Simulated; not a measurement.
Input

```yaml
crystal:
  lattice:
    - [-1.2672734607, 1.2672706825, 1.7921660569]
    - [1.2672706825, -1.2672734607, 1.7921660569]
    - [1.2672753789, 1.2672753789, -1.7921711453]
  atoms:
    - { symbol: C, position: [4.443e-07, 0.9999995557, 1.0] }
    - { symbol: C, position: [0.7499995557, 0.2500004443, 0.5] }
hamiltonian:
  xc: revpbe
  pseudopotentials:
    kind: paw
    paw:
      C: "pseudopotentials/C.paw"
basis:
  ecutwfc: 420
  fft_grid_basis: typed
kpoints:
  mp_grid: { grid: [25, 25, 28], shift: [0, 0, 0] }
magnetization:
  spin_polarized: false
scf:
  occupations: { method: fermi_dirac, width: 0.1 }
output:
  write_density: true
  write_potential: true
  elf: true
  volumetric_format: npy
```

Terminal output

```
Warning: the atoms were moved onto the symmetric positions of the space group found under crystal.symmetry.tolerance 1.0e-5 (fractional; no operation is sought that the atoms, as they stand in a round, miss by more than twice it, and no atom is moved by as much as it), and the run uses the moved positions. Before a round's move an operation carried an atom to 3.19e-6 Å from where it should land, the largest such distance. Atom 0 (counting from 0) moved farthest, by 1.59e-6 Å; the longest move in fractions of the cell, of whichever atom, is 0.06 of the tolerance, in 1 round. To run the atoms as typed, lower crystal.symmetry.tolerance until the operations that they miss are no longer found, or set crystal.symmetry.detect: false (a key that needs symmetry detection or time reversal refuses this as the deck is read). The positions used, in the order of the run's atom list: position: [-2.4574172805300965e-17, 1.0, 1.0]; position: [0.75, 0.25, 0.5]; The lattice was moved too: crystal.lattice, of which some number shows no typed digit to judge by, misses the space group found at crystal.symmetry.tolerance 1.0e-5 by more than rounding, which is why this is a warning: the operation that it misses by the most changes a squared length by the fraction 7.87e-6, and from 1e-6 on that is taken for a strain and not for rounding. The run uses the lattice that is a stretch of the typed one, with no rotation, onto the one that keeps every operation to a double's rounding (on a very oblique basis the stretch itself rounds by more); the deck's lattice vector that moved farthest moved by 6.02e-6 Å. To run the lattice as typed, set crystal.symmetry.tolerance under 6.33e-6, the least fraction by which an operation that the lattice misses changes a squared length (the same key also sets how far an atom may lie from its image, so lowering it can lose operations that the atoms keep only within it), or set crystal.symmetry.detect: false, as for the atoms. crystal.lattice made exact, in Å and degrees: [[-1.2672719262610215, 1.267274135144812, 1.792166056900396], [1.267274135144812, -1.2672719262610215, 1.792166056900396], [1.2672719262605403, 1.2672719262605403, -1.7921676188420725]]. Pasted over the deck's crystal.lattice, beside positions in fractional coordinates, it runs the same cell (given as lengths and angles, that cell in the form's own orientation, a rigid turn of the misfit's size from the one run here, for which a checkpoint.post_process_only pass over this run's state can be refused: where this run relaxes nothing, give such a pass this deck's own crystal.lattice, as typed; behind a relaxation, as crystal.lattice, the state's own cell, identity.cell in its checkpoint.json), and a matrix so pasted ends this notice, except on a very skew basis of the lattice, where the rounding of the pasted numbers themselves can read as a misfit: the cell is then moved again, and that move is told again. The lattice as run is in this notice's lattice.as_run_ang field (Run.prep()["deck_notices"] in Python, the deck_notice line of an events file, deck_notices of dft run --dry-run=json, or deck_notices in record.json in the deck's checkpoint.write directory).
Warning: 32 symmetry operations that the atoms keep within the bar at which the run's group was sought (crystal.symmetry.tolerance 1.0e-5, or twice it) were not taken beside the 16 unitary ones that the detection took (of a slab, those that keep its plane). If the more symmetric cell is meant, write the vectors of crystal.lattice to more decimals, or, with the positions in fractional coordinates, give it by lengths and angles (which lays the cell in the standard orientation, to which the deck's other Cartesian keys then refer), with the lengths that are meant to be equal typed equal, the angles likewise, and each angle that the symmetry fixes typed at its exact value (of a frozen-density pass: in the run whose state it reads). The detection then takes those 32 too, where the atoms keep them as a group. The lattice (crystal.lattice as typed, or as saved on a frozen-density pass laid at its state's geometry) misses each of them by more than the tolerance, the farthest off changing a squared length by the fraction 3.4e-5. The run does not impose them: its cell is that one, or, where this deck is also told that its lattice was moved onto its group, that cell laid onto the operations that were taken. If the cell is strained on purpose, what lies past the tolerance is rightly left out.
Warning: crystal.symmetry: narrowed to the stabiliser of the k-point mesh — unitary ops 16 → 4; excluded 12 operations that carry a point of the 25×25×28 mesh (shift [0, 0, 0]) off the mesh (the run samples exactly the mesh kpoints.mp_grid names, as under crystal.symmetry.detect: false, and its converged state has the mesh's symmetry, not the crystal's; ε∞, the Born charges and the force constants of a linear response (`dielectric:` by the response, `phonons.method: dfpt`) are averaged over those of the crystal's operations that the state keeps within a tolerance, where `mesh_tensors`, `unaveraged_element` or `gamma_mean_max_change_ev_ang2` stands beside them; a row that `dielectric.field_direction` solves alone is averaged likewise, with nothing beside; a Γ-centred mesh of equal divisions is mapped onto itself by every operation and keeps the whole group, as does a half-shifted one under kpoints.further_shifts: images)
Engine: dft, x86_64-unknown-linux-gnu
Pseudopotentials: kind: paw
Pseudopotential: C, paw, valence charge 4, recommended cutoff 420 eV (normal) 
Functional definition: revPBE
  parameter kappa = 1.245
  parameter beta = 0.06672455060314922
  exchange = pbe_x(kappa = kappa, mu = beta*pi^2/3)
  correlation = pbe_c(beta = beta)
Crystal: 2 atoms, lattice volume = 11.513 Å³
Basis set: ecut = 420 eV, 229 PW (Γ)
Bands: 8, of which v1, the nominal top of the filled ones, is band 4 counted from 1 (3 counted from 0)
Symmetry: 4 space group operations
k-points: 4563 of 17500
...
Engine: dft, x86_64-unknown-linux-gnu
Pseudopotentials: kind: paw
Pseudopotential: C, paw, valence charge 4, recommended cutoff 420 eV (normal) 
Functional definition: revPBE
  parameter kappa = 1.245
  parameter beta = 0.06672455060314922
  exchange = pbe_x(kappa = kappa, mu = beta*pi^2/3)
  correlation = pbe_c(beta = beta)
Crystal: 2 atoms, lattice volume = 11.513 Å³
Basis set: ecut = 420 eV, 229 PW (Γ)
Bands: 8, of which v1, the nominal top of the filled ones, is band 4 counted from 1 (3 counted from 0)
Symmetry: 4 space group operations
k-points: 4563 of 17500
Non-local potential: C, projectors of the file, l = 0: 2, l = 1: 2, l = 2: 1
PAW form: soft (Blöchl's): semilocal exchange-correlation on the pseudo side does not see the compensation charge
PAW frozen core: C, regenerated for the run's functional, and the local potential with it (the file was generated under x = pbe(κ = 0.804, μ = 0.2195149727645171), c = pbe(β = 0.06672455060314922))
PAW one-centre angular grid: C, 110 points (default); XC on 64 Gauss nodes
Initial density: superposition of atomic densities (neutral atoms: chi_scale 0, normalization atom), corrected by the library's trained network
Initial wavefunctions: pseudopotential atomic-orbital guess
Functional: x = revpbe(κ = 1.245, μ = 0.2195149727645171), c = pbe(β = 0.06672455060314922)
SCF iter   1: F=—  HF=-503.416980 eV  |F-HF|=—  |Δ(HF+E_count)|=         —  Δρ=3.12e-3  dr2=2.55e-4  ethr=1.77e-3  ⟨swp⟩=4.6  Hψ=236140  notcnv=0
SCF iter   2: F=—  HF=-503.417105 eV  |F-HF|=—  |Δ(HF+E_count)|=   1.25e-4  Δρ=1.59e-3  dr2=7.12e-5  ethr=3.19e-6  ⟨swp⟩=2.4  Hψ=90161  notcnv=0
SCF iter   3: F=—  HF=-503.417171 eV  |F-HF|=—  |Δ(HF+E_count)|=   6.50e-5  Δρ=1.15e-4  dr2=6.23e-7  ethr=8.90e-7  ⟨swp⟩=2.0  Hψ=52340  notcnv=0
iter 4 did not close the SCF: its close was put off for the readings that it lacked (scf_convergence_deferred on its scf_iter line)
SCF iter   4: F=-503.417170 eV  HF=-503.417170 eV  |F-HF|=3.41e-9  |Δ(HF+E_count)|=   1.19e-7  Δρ=3.94e-5  dr2=5.52e-8  ethr=7.79e-9  ⟨swp⟩=2.0  Hψ=54334  notcnv=0
iter 5 did not close the SCF: its close was put off for the readings that it lacked (scf_convergence_deferred on its scf_iter line)
SCF iter   5: F=-503.417170 eV  HF=-503.417170 eV  |F-HF|=1.81e-9  |Δ(HF+E_count)|=   2.48e-9  Δρ=8.52e-6  dr2=4.65e-9  ethr=6.90e-10  ⟨swp⟩=2.7  Hψ=54640  notcnv=0
SCF iter   6: F=-503.417170 eV  HF=-503.417170 eV  |F-HF|=6.08e-11  |Δ(HF+E_count)|=   1.36e-9  Δρ=1.51e-6  dr2=1.56e-10  ethr=5.81e-11  ⟨swp⟩=1.0  Hψ=110149  notcnv=0
SCF 1 converged in 6 iterations: F = -503.417170 eV  dr2 = 1.56e-10
SCF converged after 6 iterations
Free energy (F): -503.417170 eV
Harris-Foulkes:  -503.417170 eV  (|F-HF|=6.08e-11)
Internal energy: -503.417170 eV  (E = F + TS)
E sigma→0 (E₀):  -503.417170 eV
Fermi energy:    15.176333 eV
--- Per-component energies (eV) ---
  E_band       = 33.813432
  E_kinetic    = 183.399149
  E_local      = -122.404309  (includes V_loc(G=0)·N_el)
  E_nonlocal   = 52.218272
  E_hartree    = 26.926806
  E_xc         = -97.315448
  E_vxc        = -120.718678  (∫ρ·V_xc dr)
  E_paw        = -199.968467  (= ΣΔE_a)
  E_vpaw       = -12.534529  (= ΣTr[D̂ρ^β])
  E_aug_tail   = 0.000019  (compensation charges beyond the density's cutoff)
  E_ewald      = -346.249858
  E_core_change = -0.023335  (= ΣΔE_core)
  E_smearing   = -0.000000  (= −TS)
  E_closure    = 0.000000  (closes the sum)
  Σ components = -503.417170   (vs F -503.417170, Δ=0.00e0)
--- Band table (eV; the first three rows and the last of 4563) ---
  k-point 0: bands = ["-8.1964", "13.1457", "13.1457", "13.1459", "18.7044", "18.7046", "18.7046", "26.0444"]
  k-point 1: bands = ["-8.1498", "12.9506", "12.9508", "13.0247", "18.6661", "18.9373", "18.9375", "26.0865"]
  k-point 2: bands = ["-8.0099", "12.4535", "12.4537", "12.6816", "18.5585", "19.5557", "19.5559", "26.1752"]
  k-point 4562: bands = ["0.4363", "0.4363", "6.8816", "6.8816", "17.9398", "17.9398", "29.7647", "29.7647"]
```

The run behind this (2 atoms in its input) needed 24 s (wall time) on 2 threads of Intel Xeon Platinum 8259CL (Skylake/Cascade Lake). The host was shared, so the time is rough. The program was a development build.
